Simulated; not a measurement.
S-33 nuclear quadrupole resonance in Mo₃S₄ at a changed volume

Cell: a COD entry, relaxed with PBE at fixed cell and then changed (volume scaled by 0.94, ions relaxed).

Space group R-3:H (No. 148); a = 9.0122, c = 10.6579 Å, γ = 120.00°.

```
site  Wyckoff  site symmetry       x       y       z
  Mo      18f              1  0.8201  0.8382  0.3879
  S7       6c             3.  0.0000  0.0000  0.2129
  S9      18f              1  0.9619  0.6746  0.4194
```

One atom of each set is listed; the run and its k-mesh use a cell of 14 atoms with edges of 6.30, 6.30, 6.30 Å.

All values are calculated (DFT, PBE, plane waves and PAW, scalar-relativistic, 420 eV cutoff, Γ-centred 6×6×6 k-points, Fermi–Dirac smearing 0.05 eV), not measured.

S-33: I = 3/2, Q = -69.40 mb (year-2017 value). Static lattice, zero field.

Sites with a gradient: S7 (2 atoms; 3 Mo at 2.42 Å); S9 (6 atoms; 4 Mo at 2.38–2.46 Å).

Task: The simulated spectrum has lines at 0.736, 4.03 MHz. Sort them into the sets that belong together, and say which site each set most likely comes from.

Result: For I = 3/2 there is one line, ν = (|C_Q|/2)(1 + η²/3)^½. S7: 0.736 MHz (|C_Q| = 1.47 MHz, η = 0.00). S9: 4.03 MHz (|C_Q| = 7.10 MHz, η = 0.93).

The sites follow from the calculation. An axis of threefold or higher order runs through S7, so V_zz lies along it and η is zero.

The run finds no gap above 0.1 eV (a metal, or nearly one), so the gradients can move by 10 % or more with the k-mesh. Without spin–orbit coupling (the program notes it for Mo) the gradients can shift by some per cent, and by up to a factor of two, as the program warns. At this changed cell the PBE pressure is 8 GPa.

Timing: the run behind this (14 atoms in its input) needed 80 s of wall time on 4 threads of Intel Xeon Platinum 8259CL (Skylake/Cascade Lake), with a peak memory of 1.2 GiB. The command was `dft run input.yaml --threads 4 --pin off --max-ram 8192MiB --backend cpu --events-out ev --progress --plain --runs-dir out`. The host was shared with other jobs. The program was a development build.
